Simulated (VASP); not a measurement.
The system is TaAlO4.

```
Ta Al O
1.0
     3.27000   -3.27000    0.00000
     3.27000    3.27000    0.00000
     0.00000    0.00000    3.06000
Ta Al O
1 1 4
Direct
  0.50000 0.50000 0.50000
  0.00000 0.00000 0.00000
  0.30500 0.30500 0.00000
  0.69500 0.69500 0.00000
  0.19500 0.80500 0.50000
  0.80500 0.19500 0.50000
```

The cell was built by a generator and needn't be a form met in nature.

```yaml
Program: VASP 6.6.1
Task: relaxation of cell and atoms
Functional: PBE
Potentials_or_basis: VASP PAW PBE potentials, release 64 (Ta_pv, Al, O)
Cutoff: 520 eV
k_mesh: 3 × 3 × 5
Occupations: gaussian, width 0.15 eV
Spin: no spin polarisation
```

At the start: pressure -4.1 GPa; volume 10.91 Å³/atom.

Q: Where does the relaxation end?

A: Over 6 steps the energy falls by 16.5 meV/atom and the volume is 10.61 Å³/atom (-2.8 %); space group Cmmm (No. 65, to 0.05 Å).

Step by step:
| step | energy change (eV) | largest force (eV/Å) | pressure (GPa) | volume (Å³) |
| --- | --- | --- | --- | --- |
| 1 | 0.0000 | 1.0055 | -4.05 | 65.44 |
| 2 | -0.0843 | 0.2695 | 2.73 | 62.85 |
| 3 | -0.0974 | 0.1067 | 0.58 | 63.53 |
| 4 | -0.0973 | 0.0954 | 0.49 | 63.49 |
| 5 | -0.0981 | 0.1605 | -0.59 | 63.73 |
| 6 | -0.0991 | 0.0793 | 0.13 | 63.63 |

Final structure:
```yaml
crystal:
  lattice:
    - [3.28496, -3.21831, 0.00000]
    - [3.28496, 3.21831, 0.00000]
    - [0.00000, 0.00000, 3.00942]
  atoms:
    - { symbol: Ta, position: [0.50000, 0.50000, 0.50000] }
    - { symbol: Al, position: [0.00000, 0.00000, 0.00000] }
    - { symbol: O, position: [0.29913, 0.29913, 0.00000] }
    - { symbol: O, position: [0.70087, 0.70087, 0.00000] }
    - { symbol: O, position: [0.19128, 0.80872, 0.50000] }
    - { symbol: O, position: [0.80872, 0.19128, 0.50000] }
```

Caveat: the k mesh is coarse (spacing up to 0.45 Å⁻¹), so the values aren't converged.

Run time: the PBE cell relaxation behind this (6 atoms in its input) took 15 s of wall time on 2 MPI ranks of Intel Xeon Platinum 8375C (Ice Lake). The command was `mpirun -np 2 vasp_std > vasp.out`. The host was shared with other jobs.
